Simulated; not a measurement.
Computed with DFT PBE, scalar-relativistic, plane waves, PAW. Settings: cutoff 420 eV, Γ-centred meshes spaced at most about 0.3 Å⁻¹, and about 0.25 Å⁻¹ or finer for metals (2π included), Gaussian smearing. No spin polarisation.

These are static total energies at zero pressure.

Task: Which of these relaxed structures of Hf2AlN3 is the lowest in energy?
A.

```cif
data_structure
_symmetry_space_group_name_H-M 'I-4m2'
_symmetry_Int_Tables_number 119
_cell_length_a 3.3680
_cell_length_b 3.3680
_cell_length_c 14.3285
_cell_angle_alpha 90.000
_cell_angle_beta 90.000
_cell_angle_gamma 90.000
_cell_volume 162.53
loop_
_atom_site_label
_atom_site_type_symbol
_atom_site_symmetry_multiplicity
_atom_site_Wyckoff_symbol
_atom_site_fract_x
_atom_site_fract_y
_atom_site_fract_z
_atom_site_occupancy
Hf1 Hf 4 e 0.50000 0.50000 0.33816 1
Al1 Al 2 b 0.50000 0.50000 0.00000 1
N1 N 4 f 0.50000 0.00000 0.42897 1
N2 N 2 c 0.00000 0.50000 0.25000 1
```

B.

```cif
data_structure
_symmetry_space_group_name_H-M 'P6_3mc'
_symmetry_Int_Tables_number 186
_cell_length_a 3.3635
_cell_length_b 3.3635
_cell_length_c 16.6701
_cell_angle_alpha 90.000
_cell_angle_beta 90.000
_cell_angle_gamma 120.000
_cell_volume 163.32
loop_
_atom_site_label
_atom_site_type_symbol
_atom_site_symmetry_multiplicity
_atom_site_Wyckoff_symbol
_atom_site_fract_x
_atom_site_fract_y
_atom_site_fract_z
_atom_site_occupancy
Hf1 Hf 2 b 0.33333 0.66667 0.33865 1
Hf2 Hf 2 b 0.33333 0.66667 0.66534 1
Al1 Al 2 b 0.33333 0.66667 0.00023 1
N1 N 2 b 0.33333 0.66667 0.11462 1
N2 N 2 b 0.33333 0.66667 0.47080 1
N3 N 2 b 0.33333 0.66667 0.79535 1
```

C.

```cif
data_structure
_symmetry_space_group_name_H-M 'P3m1'
_symmetry_Int_Tables_number 156
_cell_length_a 3.3643
_cell_length_b 3.3643
_cell_length_c 8.2999
_cell_angle_alpha 90.000
_cell_angle_beta 90.000
_cell_angle_gamma 120.000
_cell_volume 81.36
loop_
_atom_site_label
_atom_site_type_symbol
_atom_site_symmetry_multiplicity
_atom_site_Wyckoff_symbol
_atom_site_fract_x
_atom_site_fract_y
_atom_site_fract_z
_atom_site_occupancy
Hf1 Hf 1 b 0.33333 0.66667 0.98821 1
Hf2 Hf 1 c 0.66667 0.33333 0.33772 1
Al1 Al 1 a 0.00000 0.00000 0.67325 1
N1 N 1 b 0.33333 0.66667 0.72816 1
N2 N 1 a 0.00000 0.00000 0.43887 1
N3 N 1 c 0.66667 0.33333 0.08379 1
```

Result: C. The next of these, A, lies 45 meV/atom higher. Forms: C P3m1; A I-4m2; B P6_3mc. Counting N atoms around Al and Hf (those within 1.25 times the shortest such distance or 1.15 times the sum of covalent radii, 1.27 where that leaves under three): C has Hf 4, Al 4; A has Hf 4, Al 4; B has Hf 4, Al 4. All come from invented guesses. The lowest form computed isn't among them: it has Hf and Al ordered on rock salt sites, space group P-3m1 (No. 164), 10.8 Å³/atom and lies 140 meV/atom below the best shown.

For metals, differences of a few meV/atom aren't resolved. Spin–orbit coupling, which can matter for Hf, is left out. Cells relaxed within their symmetry can be saddle points. Some types were kept out of the candidates beforehand, so the set may lack a known form.
